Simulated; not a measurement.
The cell below belongs to a search over invented structures; it isn't taken from experiment.

Input and command of a plane-wave DFT calculation:

```yaml
crystal:
  lattice:
    - [-3.2207721418, 3.2207721418, 6.4113447913]
    - [3.2207721418, -3.2207721418, 6.4113447913]
    - [3.2207721418, 3.2207721418, -6.4113447913]
  atoms:
    - { symbol: Sn, position: [0.1025959545, 0.125, 0.4775959545] }
    - { symbol: Sn, position: [0.5, 0.5, 0.0] }
    - { symbol: Sn, position: [0.6474040455, 0.625, 0.5224040455] }
    - { symbol: Sn, position: [0.25, 0.75, 0.5] }
    - { symbol: Sn, position: [0.875, 0.3525959545, 0.9775959545] }
    - { symbol: Sn, position: [0.375, 0.8974040455, 0.0224040455] }
    - { symbol: Ge, position: [0.0, 0.0, 0.0] }
    - { symbol: Ge, position: [0.75, 0.25, 0.5] }
basis:
  ecutwfc: 420
kpoints:
  mp_grid: { grid: [8, 8, 8] }
hamiltonian:
  xc: pbe
scf:
  occupations: { method: gaussian, width: 0.1 }
output:
  forces: true
  stress: true
  eigenvalues: true
relax:
  adjacent_minimum: "off"
  f_tol: 0.001
  max_steps: 60
  cell: { stress_tol: 0.01 }
```

```bash
dft run input.yaml --threads 3 --pin off --max-ram 7680MiB --backend cpu --events-out ev --progress --plain --runs-dir out
```

Processor: Intel(R) Xeon(R) Processor @ 2.70GHz, 3 threads, on a host shared with other jobs.

Q: How long does it run, and how much memory does it take?

A: About 2.5 min, peak memory 1.2 GiB. It solves 68 bands at 59 k points (after reduction by symmetry) with about 5181 plane waves (on the last cell), in 28 SCF iterations over 4 ionic steps.
